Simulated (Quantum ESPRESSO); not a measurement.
# Si (Pm-3m) in Quantum ESPRESSO: notebook

Aim: see how the results for Si move with the level of theory and the settings. Levels: PBE, HSE06. Tasks: single point.

Program: Quantum ESPRESSO 7.5. These are calculated values, not measurements. Logs are shortened: lines on timing, memory, paths and dates and some standing lists are left out, and cuts for length are marked.

## Step 1: The crystal as given

Symmetry: Pm-3m, No. 221, cubic system. The conventional cell has a = 2.532 Å, b = 2.532 Å, c = 2.532 Å, α = 90.00°, β = 90.00°, γ = 90.00°. Si (site symmetry m-3m) has 6 Si at 2.53 Å as nearest neighbours.

The cell was built by a generator and needn't be a form met in nature.

## Step 2: Single point, PBE

pw.in

```
&CONTROL
  calculation = 'scf'
  prefix = 'pwscf'
  outdir = './tmp'
  pseudo_dir = './pseudo'
  tprnfor = .true.
  tstress = .true.
  disk_io = 'nowf'
/
&SYSTEM
  ibrav = 0
  nat = 1
  ntyp = 1
  ecutwfc = 40
  nbnd = 7
  occupations = 'smearing'
  smearing = 'fd'
  degauss = 0.00367493
/
&ELECTRONS
  conv_thr = 2d-10
  electron_maxstep = 120
  mixing_beta = 0.5
/
ATOMIC_SPECIES
Si    28.0850 Si_ONCV_PBE-1.2.upf
CELL_PARAMETERS angstrom
   2.5321100000    0.0000000000    0.0000000000
   0.0000000000    2.5321100000    0.0000000000
   0.0000000000    0.0000000000    2.5321100000
ATOMIC_POSITIONS crystal
Si     0.5000000000    0.5000000000    0.5000000000
K_POINTS automatic
8 8 8 0 0 0
```

Potentials or basis: SG15 PBE 1.2.

Run with:

```sh
> OMP_NUM_THREADS=1 mpirun -n 2 pw.x -nk 2 -in pw.in > pw.out
```

pw.out:

```text
This program is part of the open-source Quantum ESPRESSO suite
     for quantum simulation of materials; please cite
         "P. Giannozzi et al., J. Phys.:Condens. Matter 21 395502 (2009);
         "P. Giannozzi et al., J. Phys.:Condens. Matter 29 465901 (2017);
         "P. Giannozzi et al., J. Chem. Phys. 152 154105 (2020);
     in publications or presentations arising from this work. More details at

     Message from routine setup:
     using ibrav=0 with symmetry is DISCOURAGED, use correct ibrav instead

     K-points division:     npool     =       2
     Subspace diagonalization in iterative solution of the eigenvalue problem:
     a serial algorithm will be used

     G-vector sticks info
     --------------------
     sticks:   dense  smooth     PW     G-vecs:    dense   smooth      PW
     Sum         293     293    101                 3743     3743     751

     Using Slab Decomposition

     bravais-lattice index     =            0
     lattice parameter (alat)  =       4.7850  a.u.
     unit-cell volume          =     109.5581 (a.u.)^3
     number of atoms/cell      =            1
     number of atomic types    =            1
     number of electrons       =         4.00
     number of Kohn-Sham states=            7
     kinetic-energy cutoff     =      40.0000  Ry
     charge density cutoff     =     160.0000  Ry
     scf convergence threshold =      2.0E-10
     mixing beta               =       0.5000
     number of iterations used =            8  plain     mixing
     Exchange-correlation= PBE
                           (   1   4   3   4   0   0   0)

     celldm(1)=   4.784994  celldm(2)=   0.000000  celldm(3)=   0.000000
     celldm(4)=   0.000000  celldm(5)=   0.000000  celldm(6)=   0.000000

     crystal axes: (cart. coord. in units of alat)
               a(1) = (   1.000000   0.000000   0.000000 )
               a(2) = (   0.000000   1.000000   0.000000 )
               a(3) = (   0.000000   0.000000   1.000000 )

     reciprocal axes: (cart. coord. in units 2 pi/alat)
               b(1) = (  1.000000  0.000000  0.000000 )
               b(2) = (  0.000000  1.000000  0.000000 )
               b(3) = (  0.000000  0.000000  1.000000 )

     PseudoPot. # 1 for Si read from file:
     Si_ONCV_PBE-1.2.upf
     Pseudo is Norm-conserving, Zval =  4.0
     Generated using ONCVPSP code by D. R. Hamann
     Using radial grid of  602 points,  4 beta functions with:
                l(1) =   0
                l(2) =   0
                l(3) =   1
                l(4) =   1

     atomic species   valence    mass     pseudopotential
     Si                4.00    28.08500     Si( 1.00)

     48 Sym. Ops., with inversion, found

   Cartesian axes

     site n.     atom                  positions (alat units)
         1        Si     tau(   1) = (   0.5000000   0.5000000   0.5000000  )

     number of k points=    35  Fermi-Dirac smearing, width (Ry)=  0.0037
                       cart. coord. in units 2pi/alat
        k(    1) = (   0.0000000   0.0000000   0.0000000), wk =   0.0039062
        k(    2) = (   0.0000000   0.0000000   0.1250000), wk =   0.0234375
        k(    3) = (   0.0000000   0.0000000   0.2500000), wk =   0.0234375
        k(    4) = (   0.0000000   0.0000000   0.3750000), wk =   0.0234375
        k(    5) = (   0.0000000   0.0000000  -0.5000000), wk =   0.0117188
        k(    6) = (   0.0000000   0.1250000   0.1250000), wk =   0.0468750
[... 27 lines left out ...]
        k(   34) = (   0.3750000  -0.5000000  -0.5000000), wk =   0.0234375
        k(   35) = (  -0.5000000  -0.5000000  -0.5000000), wk =   0.0039062

     Dense  grid:     3743 G-vectors     FFT dimensions: (  20,  20,  20)

     Initial potential from superposition of free atoms

     starting charge       3.9538, renormalised to       4.0000
     Starting wfcs are random

     Self-consistent Calculation

     iteration #  1     ecut=    40.00 Ry     beta= 0.50
     Davidson diagonalization with overlap
     ethr =  1.00E-02,  avg # of iterations =  7.3

     Threshold (ethr) on eigenvalues was too large:
     Diagonalizing with lowered threshold

     Davidson diagonalization with overlap
     ethr =  7.51E-05,  avg # of iterations =  3.7

     total energy              =      -7.85377205 Ry
     estimated scf accuracy    <       0.00292602 Ry

     iteration #  2     ecut=    40.00 Ry     beta= 0.50
     Davidson diagonalization with overlap
     ethr =  7.32E-05,  avg # of iterations =  1.0

     total energy              =      -7.85390251 Ry
     estimated scf accuracy    <       0.00075513 Ry

     iteration #  3     ecut=    40.00 Ry     beta= 0.50
     Davidson diagonalization with overlap
     ethr =  1.89E-05,  avg # of iterations =  1.1

     total energy              =      -7.85391242 Ry
     estimated scf accuracy    <       0.00000171 Ry

     iteration #  4     ecut=    40.00 Ry     beta= 0.50
     Davidson diagonalization with overlap
     ethr =  4.27E-08,  avg # of iterations =  3.8

     total energy              =      -7.85391294 Ry
     estimated scf accuracy    <          1.5E-09 Ry

     iteration #  5     ecut=    40.00 Ry     beta= 0.50
     Davidson diagonalization with overlap
     ethr =  3.83E-11,  avg # of iterations =  3.6

     End of self-consistent calculation

          k = 0.0000 0.0000 0.0000 (   461 PWs)   bands (ev):

    -4.4415  16.1230  16.1230  16.3878  16.3878  16.3878  24.3451

          k = 0.0000 0.0000 0.1250 (   465 PWs)   bands (ev):

    -4.0961  11.9797  16.3987  16.6722  16.6722  19.9439  25.6554

          k = 0.0000 0.0000 0.2500 (   470 PWs)   bands (ev):

    -3.0706   7.9292  17.1661  17.5081  17.5081  22.3299  27.7226

          k = 0.0000 0.0000 0.3750 (   474 PWs)   bands (ev):

    -1.4216   4.4118  18.1696  18.7877  18.7877  24.3405  24.7448

          k = 0.0000 0.0000-0.5000 (   466 PWs)   bands (ev):

     0.1315   2.2290  18.7171  19.7441  19.7441  23.2094  23.2094

          k = 0.0000 0.1250 0.1250 (   461 PWs)   bands (ev):

    -3.7511  11.7263  13.0168  16.9556  18.6702  21.9761  26.3177

          k = 0.0000 0.1250 0.2500 (   464 PWs)   bands (ev):

    -2.7267   8.2064  13.3819  17.7881  19.6444  24.1409  25.2136

          k = 0.0000 0.1250 0.3750 (   470 PWs)   bands (ev):

    -1.0790   4.7259  14.6492  19.0611  20.3012  22.1627  25.0068

          k = 0.0000 0.1250-0.5000 (   468 PWs)   bands (ev):

     0.4779   2.5458  15.5444  19.5496  20.0095  22.1373  23.4805

          k = 0.0000 0.2500 0.2500 (   471 PWs)   bands (ev):

    -1.7056   8.4756  10.0465  18.6101  19.5684  22.3354  28.3068

          k = 0.0000 0.2500 0.3750 (   464 PWs)   bands (ev):

    -0.0615   5.6308  10.8143  16.9478  19.8647  23.2027  25.7317

          k = 0.0000 0.2500-0.5000 (   466 PWs)   bands (ev):

     1.5095   3.4727  11.8524  15.3194  20.7943  24.1501  24.2434

          k = 0.0000 0.3750 0.3750 (   473 PWs)   bands (ev):

     1.5809   6.5227   7.9347  13.6411  21.0948  24.8409  26.4233

          k = 0.0000 0.3750-0.5000 (   478 PWs)   bands (ev):

     3.2005   4.8710   8.4742  11.8917  22.0180  25.2385  26.0311

          k = 0.0000-0.5000-0.5000 (   468 PWs)   bands (ev):

     5.2292   5.8717   5.8717  10.2109  22.9887  25.7818  25.7818

          k = 0.1250 0.1250 0.1250 (   467 PWs)   bands (ev):

    -3.4066  12.0181  12.0181  14.6831  22.2211  22.2211  26.6330

          k = 0.1250 0.1250 0.2500 (   463 PWs)   bands (ev):

    -2.3833   8.4846  12.8613  15.1162  22.7892  24.2898  24.9036

          k = 0.1250 0.1250 0.3750 (   466 PWs)   bands (ev):

    -0.7371   5.0389  14.0793  16.5681  21.3633  21.6871  24.2373

          k = 0.1250 0.1250-0.5000 (   464 PWs)   bands (ev):

     0.8233   2.8619  14.8660  18.0331  19.7048  20.0144  24.7275

          k = 0.1250 0.2500 0.2500 (   473 PWs)   bands (ev):

    -1.3637   8.7740  10.2153  15.2441  20.7406  25.2058  25.2475

          k = 0.1250 0.2500 0.3750 (   469 PWs)   bands (ev):

     0.2781   5.9396  11.0163  16.2998  17.8640  22.4522  26.3952

          k = 0.1250 0.2500-0.5000 (   466 PWs)   bands (ev):

     1.8515   3.7868  12.0039  15.6314  18.0440  20.7286  27.1350

          k = 0.1250 0.3750 0.3750 (   472 PWs)   bands (ev):

     1.9167   6.8246   8.2243  13.9140  18.2053  23.3446  24.0755

          k = 0.1250 0.3750-0.5000 (   474 PWs)   bands (ev):

     3.5359   5.1804   8.7552  12.2123  19.3095  21.9417  24.4915

          k = 0.1250-0.5000-0.5000 (   468 PWs)   bands (ev):

     5.5641   6.1747   6.1747  10.5385  20.5404  22.6858  22.6858

          k = 0.2500 0.2500 0.2500 (   480 PWs)   bands (ev):

    -0.3488   9.6405   9.6405  12.8036  21.3297  21.3297  22.6083

          k = 0.2500 0.2500 0.3750 (   465 PWs)   bands (ev):

     1.2864   6.8280  10.9145  13.7338  18.1352  18.7531  23.1420

          k = 0.2500 0.2500-0.5000 (   460 PWs)   bands (ev):

     2.8684   4.7046  11.7672  15.4148  16.4392  16.6340  23.9196

          k = 0.2500 0.3750 0.3750 (   468 PWs)   bands (ev):

     2.9127   7.7041   8.9715  13.9660  15.4008  19.3459  20.2843

          k = 0.2500 0.3750-0.5000 (   470 PWs)   bands (ev):

     4.5299   6.0832   9.5036  13.1417  15.7692  17.8382  20.7111

          k = 0.2500-0.5000-0.5000 (   480 PWs)   bands (ev):

     6.5451   7.0583   7.0583  11.4911  17.0664  18.6732  18.6732

          k = 0.3750 0.3750 0.3750 (   468 PWs)   bands (ev):

     4.5156   9.0099   9.0099  12.4641  16.0905  16.0906  17.2148

          k = 0.3750 0.3750-0.5000 (   462 PWs)   bands (ev):

     6.1363   7.4328   9.9053  13.5275  14.4670  14.5387  17.4260

          k = 0.3750-0.5000-0.5000 (   472 PWs)   bands (ev):

     8.0612   8.3748   8.3748  12.8927  13.9673  15.4033  15.4033

          k =-0.5000-0.5000-0.5000 (   480 PWs)   bands (ev):

     9.2852   9.2852   9.2852  12.2072  13.8340  13.8340  13.8340

     the Fermi energy is     8.6226 ev

!    total energy              =      -7.85391295 Ry
     estimated scf accuracy    <          1.0E-10 Ry
     smearing contrib. (-TS)   =      -0.00030630 Ry
     internal energy E=F+TS    =      -7.85360666 Ry

     The total energy is F=E-TS. E is the sum of the following terms:
     one-electron contribution =       3.91267227 Ry
     hartree contribution      =       0.13218013 Ry
     xc contribution           =      -2.41114185 Ry
     ewald contribution        =      -9.48731721 Ry

     convergence has been achieved in   5 iterations

     Forces acting on atoms (cartesian axes, Ry/au):

     atom    1 type  1   force =     0.00000000    0.00000000    0.00000000

     Total force =     0.000000     Total SCF correction =     0.000000

     Computing stress (Cartesian axis) and pressure

          total   stress  (Ry/bohr**3)                   (kbar)     P=        3.96
   0.00002690   0.00000000   0.00000000            3.96        0.00        0.00
   0.00000000   0.00002690   0.00000000            0.00        3.96        0.00
   0.00000000   0.00000000   0.00002690            0.00        0.00        3.96

=------------------------------------------------------------------------------=
   JOB DONE.
=------------------------------------------------------------------------------=
```

It took 0.87 s on 2 MPI ranks of Arm Neoverse V2, shared host; peak memory 0.1 GiB.

What came out:

| Quantity | Value |
| --- | --- |
| Free energy | -106.8579 eV |
| Pressure | 0.4 GPa |
| Band gap on the k mesh | none (metal or under the smearing width) |

Levels at points of the mesh, in eV from the Fermi level:
| k point | band 1 | band 2 | band 3 | band 4 | band 5 |
| --- | --- | --- | --- | --- | --- |
| (0.00, 0.00, 0.00) | -13.06 | 7.50 | 7.50 | 7.77 | 7.77 |
| (0.00, 0.00, -0.50) | -8.49 | -6.39 | 10.09 | 11.12 | 11.12 |
| (0.00, -0.50, -0.50) | -3.39 | -2.75 | -2.75 | 1.59 | 14.37 |
| (-0.50, -0.50, -0.50) | 0.66 | 0.66 | 0.66 | 3.58 | 5.21 |

(Part 1 of 2 ends here.)
